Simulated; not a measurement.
A plane-wave DFT run (scalar-relativistic PAW potentials unless the input names others): input and command.

```yaml
crystal:
  lattice:
    - [2.6262493811, 0.0, 0.0]
    - [-1.3131246906, 2.2743986807, 0.0]
    - [0.0, 0.0, 20.8747892067]
  atoms:
    - { symbol: V, position: [0.0, 0.0, -6.86284e-05] }
    - { symbol: V, position: [0.3333333333, 0.6666666667, 0.1108639337] }
    - { symbol: V, position: [0.6666666667, 0.3333333333, 0.2217617547] }
    - { symbol: V, position: [0.0, 0.0, 0.332948058] }
    - { symbol: V, position: [0.3333333333, 0.6666666667, 0.4443124524] }
    - { symbol: V, position: [0.0, 0.0, 0.555837405] }
    - { symbol: V, position: [0.3333333333, 0.6666666667, 0.6671393765] }
    - { symbol: V, position: [0.6666666667, 0.3333333333, 0.778183208] }
    - { symbol: V, position: [0.3333333333, 0.6666666667, 0.8890224402] }
basis:
  ecutwfc: 420
kpoints:
  mp_grid: { grid: [18, 18, 3] }
hamiltonian:
  xc: pbe
  pseudopotentials: { kind: nc }
scf:
  occupations: { method: gaussian, width: 0.1 }
  max_iter: 60
output:
  forces: true
  eigenvalues: true
  stress: true
magnetization:
  spin_polarized: true
  spin_orbit: true
```

```bash
dft run input.yaml --threads 2 --pin off --max-ram 4096MiB --backend cpu --events-out ev --progress --plain --runs-dir out
```

Q: Will this input run?

A: The program refuses it, because of spin-orbit coupling on scalar files and without noncollinear: true (magnetization: not typed → {"spin_polarized": true, "spin_orbit": true}; hamiltonian.pseudopotentials: not typed → {"kind": "nc"}). Without those keys it is accepted.

Abridged log:
```
Error: 2 input errors — fix all and re-run
  1. inconsistent input (magnetization.spin_orbit, magnetization.noncollinear): true requires noncollinear: true — spin–orbit coupling acts on 2-spinor wavefunctions; set both flags
  2. inconsistent input (magnetization.spin_orbit, hamiltonian.pseudopotentials.kind): true requires a fully-relativistic hamiltonian.pseudopotentials.kind (nc_fr or paw_fr), or kind: all_electron without datasets and paw, which then solves Dirac's equation on LAPW. paw_fr resolves this project's PAW files (source: dft) by j as it reads them
```